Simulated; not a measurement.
A relaxed cell of CuMo7 is given with its symmetry left out. The cell was found from a proposed guess, not taken from experiment.

Computed with DFT PBE, scalar-relativistic, plane waves, PAW. Cutoff 420 eV, Γ-centred mesh, Gaussian smearing, no spin polarisation.

```
Cu Mo
1.0
     4.98309    0.00000    0.00000
     0.00000    4.98309    0.00000
     0.00000    0.00000    4.98309
Cu Mo
1 7
Direct
  0.00000 0.00000 0.00000
  0.00000 0.50000 0.75169
  0.00000 0.50000 0.24831
  0.50000 0.24831 0.00000
  0.50000 0.75169 0.00000
  0.75169 0.00000 0.50000
  0.24831 0.00000 0.50000
  0.50000 0.50000 0.50000
```

The zero of energy is the elements' standard structures at the same level; no fitted shifts are applied.

Question: Find its symmetry and describe it.

Answer: Pm-3 (No. 200). Conventional cell: a = 4.983 Å. Cu has 12 Mo at 2.78 Å; Mo on a site of symmetry mm2 has 2 Mo at 2.47–2.51 Å, 2 Cu at 2.78 Å, 2 Mo at 2.79 Å and 8 Mo at 3.05 Å; Mo on a site of symmetry m-3 is surrounded by 12 Mo at 2.79 Å.

Question: What is its formation energy per atom?

Answer: +0.14 eV/atom. The separate elements lie lower, so it is unstable against them.

Question: Is it a metal?

Answer: Yes, bands cross the Fermi level on the 6×6×6 mesh.

The last run used a 6×6×6 mesh for its 8-atom cell and Gaussian smearing of 0.10 eV. A structure relaxed within its symmetry needn't be a true minimum. Another cell of the same search, in Cmmm, lies 62 meV/atom lower, so this cell isn't the stable form at this level.

Wall time of the runs with 8 atoms in the input, where recorded: PBE single point, 26 s; PBE cell relaxation (3 runs), 26 s to 3.2 min each. They ran on one thread of Intel Xeon at 2.7 GHz. Launch command: `dft run input.yaml --threads 1 --pin off --max-ram 2560MiB --backend cpu --events-out ev --progress --plain --runs-dir out`. Each time covers all that its run computed. The hosts were shared, so the times are rough. The program was a development build.
